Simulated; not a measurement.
Cd2SeS as one 4-atom ordering (P-4m2) on the zincblende lattice (r2SCAN geometry), in the program:

```
S Cd Se
1.0
     4.24775    0.00000    0.00000
     0.00000    4.24775    0.00000
     0.00000    0.00000    6.00107
S Cd Se
1 2 1
Direct
  0.00000 0.00000 0.00000
  0.00000 0.50000 0.76197
  0.50000 0.00000 0.23803
  0.50000 0.50000 0.50000
```

G0W0@PBE with 593 empty bands, a screening cutoff of 180 eV and a 4×4×2 mesh (PAW, contour deformation) gives 1.346 eV over the mesh points, from a PBE gap of 0.763 eV; it sums over 624 bands with 609 plane waves in the screening and a wave cutoff of 420 eV. G0W0 here is at a finite number of bands, screening cutoff and k mesh, not at the basis limit. The cell comes from a prototype generator: it can be a known phase or a hypothetical one. Spin polarisation is off.

Q: Estimate the gap with starting point r2SCAN, with them a wave cutoff of 500 eV.

A: 1.705 eV (+0.359 eV), from a Kohn-Sham gap of 1.226 eV.

Q: Estimate the gap with starting point PBE0.

A: 2.266 eV (+0.920 eV), from a Kohn-Sham gap of 2.381 eV.

Spin-orbit coupling is left out.

The program warns that the k mesh is coarse for exact exchange in some of these runs, so their gaps aren't converged.

With a shallow d shell on the cation, G0W0 converges slowly in bands and cutoff, so these values are in doubt.

Cost: 3 timed runs behind this (inputs of 4 atoms) needed 12 s to 1.7 min of wall time each, on one NVIDIA H100 GPU, with 2 threads of AMD EPYC 7R13 (Zen 3). The hosts were shared with other jobs. The program was a development build.
